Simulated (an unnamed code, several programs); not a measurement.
An ordered 4-atom cell of Ca2TeS on the rocksalt lattice (P4/mmm), relaxed with PBE in the unnamed code (plane waves, PAW): the symmetry is P4/mmm (No. 123, tetragonal); conventional cell a = 4.308 Å, c = 6.093 Å, 28.27 Å³ an atom. Around S lie 6 Ca at 3.05 Å; around Ca lie 4 Te at 3.05 Å and 2 S at 3.05 Å; around Te lie 6 Ca at 3.05 Å; around Ca lie 4 S at 3.05 Å and 2 Te at 3.05 Å. The cell was then scaled with its shape and fractional coordinates held, which makes it stiffer than a relaxed compression. No spin polarisation and no zero-point or thermal motion; the cell was built from a prototype and may be hypothetical.

```csv
V (Å³/atom),E (meV/atom)
26.574,15.56
28.270,0.00
29.118,3.34
29.966,12.73
```

(1) Pass a cubic E = c₀ + c₁u + c₂u² + c₃u³, with u = V − 28.482 Å³, through these points.

(2) Where is the minimum, and what bulk modulus follows?

(3) Predict the energy and the pressure at the withheld volume, 27.422 Å³.

## Answers

(1) c₀ = 0.21, c₁ = +2.017, c₂ = 4.740, c₃ = -0.2795 (meV and Å³).

(2) dE/du = 0 at u = -0.209, so V₀ = 28.27 Å³. B = V₀ d²E/dV² = 28.27 × (2c₂ + 6c₃u) = 28.27 × 9.830 = 278 meV/Å³, and 1 meV/Å³ is 0.16022 GPa: 45 GPa. A third-order Birch-Murnaghan fit to all five points gives 28.27 Å³ and 44 GPa.

(3) With u = -1.060: E ≈ 3.73 meV and P = −dE/dV ≈ +1.44 GPa. The run gives 3.69 meV and, from its stress, +1.43 GPa.

Run times: 5 of the runs behind this (PBE single point; inputs of 4 atoms) needed 2 to 2.4 s of wall time each (median 2.3 s), on 2 threads of Arm Neoverse V2. Launch command: `dft run input.yaml --threads 2 --pin off --max-ram 2764MiB --backend cpu --events-out ev --progress --plain --runs-dir out`. The hosts were shared, so the times are rough. The unnamed code was a development build.
